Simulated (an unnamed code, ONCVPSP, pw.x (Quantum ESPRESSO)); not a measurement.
What a changed setting does to a pw.x run (bcc Hf)

Potential: optimised norm-conserving Vanderbilt (ONCV), ONCVPSP 4.0.1.1 (patched build), PBE; core [Kr] 4d10 4f14, reference 5s2 5p6 5d2 6s1.5; waves: 5s+6s: rc 2.10 bohr, ncon 4, nbas 9, qcut 4.4 1/bohr, 2 projectors; 5p: rc 1.70 bohr, ncon 4, nbas 8, qcut 7.1 1/bohr, 2 projectors, debl 3.3 Ha; 5d: rc 2.10 bohr, ncon 4, nbas 7, qcut 4.7 1/bohr, 3 projectors, debl 2.9 Ha; local part: polynomial inside 1.70 bohr (lpopt 3, dvloc0 0 Ha); core correction: Teter function, fcfact 3, rcfact 1.7.

The reference run (k-mesh 13³, cutoffs 75/300 Ry, Fermi–Dirac 0.01 Ry, mixing_beta 0.4, conv_thr 1e-9, no spin) gives -0.78 GPa at 22.374 Å³/atom, where all-electron LAPW gives 0.21 GPa. This run, with its own iteration cap, changes input_dft to sla+noc, a wrong or extreme entry chosen on purpose.

```
&control
  calculation='scf', prefix='x', pseudo_dir='./', outdir='./tmp', tstress=.true., disk_io='none'
/
&system
  ibrav=0, nat=1, ntyp=1, ecutwfc=75, ecutrho=300, nbnd=14,
  occupations='smearing', smearing='fd', degauss=0.01, input_dft='sla+noc'
/
&electrons
  conv_thr=1e-09, mixing_beta=0.4, electron_maxstep=70
/
ATOMIC_SPECIES
Hf 1.0 Hf.UPF
CELL_PARAMETERS angstrom
  -1.77512067 1.77512067 1.77512067
  1.77512067 -1.77512067 1.77512067
  1.77512067 1.77512067 -1.77512067
ATOMIC_POSITIONS crystal
Hf 0.0000 0.0000 0.0000
K_POINTS automatic
13 13 13 0 0 0
```

```bash
pw.x < Hf.scf.in > Hf.scf.out
```

How does the run end?

It converges in 8 iterations; the free energy moves by +39.15 eV/atom and the pressure by -1.55 GPa. The functional is no longer that of the file, so the result is not meaningful.

```
Exchange-correlation= SLA+NOC
     Message from routine setup:
     using ibrav=0 with symmetry is DISCOURAGED, use correct ibrav instead
     lattice parameter (alat)  =       5.8102  a.u.
     unit-cell volume          =     150.9872 (a.u.)^3
     number of electrons       =        12.00
     number of Kohn-Sham states=           14
     kinetic-energy cutoff     =      75.0000  Ry
     charge density cutoff     =     300.0000  Ry
     scf convergence threshold =      1.0E-09
     Exchange-correlation= SLA+NOC
     number of k points=    84  Fermi-Dirac smearing, width (Ry)=  0.0100
     iteration #  1     ecut=    75.00 Ry     beta= 0.40
     total energy              =    -108.97362546 Ry
     estimated scf accuracy    <       0.24397962 Ry
     iteration #  2     ecut=    75.00 Ry     beta= 0.40
     total energy              =    -108.96790760 Ry
     estimated scf accuracy    <       0.03418320 Ry
     iteration #  3     ecut=    75.00 Ry     beta= 0.40
     total energy              =    -108.97538488 Ry
     estimated scf accuracy    <       0.00028406 Ry
     iteration #  4     ecut=    75.00 Ry     beta= 0.40
     total energy              =    -108.97537687 Ry
     estimated scf accuracy    <       0.00016745 Ry
     iteration #  5     ecut=    75.00 Ry     beta= 0.40
     total energy              =    -108.97541236 Ry
     estimated scf accuracy    <       0.00000052 Ry
     iteration #  6     ecut=    75.00 Ry     beta= 0.40
     total energy              =    -108.97541242 Ry
     estimated scf accuracy    <       0.00000004 Ry
     iteration #  7     ecut=    75.00 Ry     beta= 0.40
     total energy              =    -108.97541242 Ry
     estimated scf accuracy    <          2.4E-09 Ry
     iteration #  8     ecut=    75.00 Ry     beta= 0.40
     the Fermi energy is    15.4088 ev
!    total energy              =    -108.97541242 Ry
     estimated scf accuracy    <          1.9E-10 Ry
     smearing contrib. (-TS)   =      -0.00874965 Ry
     The total energy is F=E-TS. E is the sum of the following terms:
     one-electron contribution =     -20.95279975 Ry
     hartree contribution      =      14.47063304 Ry
     xc contribution           =     -24.37287266 Ry
     ewald contribution        =     -78.11162341 Ry
     convergence has been achieved in   8 iterations
          total   stress  (Ry/bohr**3)                   (kbar)     P=      -23.27
     Message from routine punch:
     Nothing written, as per user request (disk_io='none')
```

The run took about 21 s on one core of a shared host (Neoverse-V2, 96 threads, 742 GiB, load 63).

Quantum ESPRESSO was version 7.5.
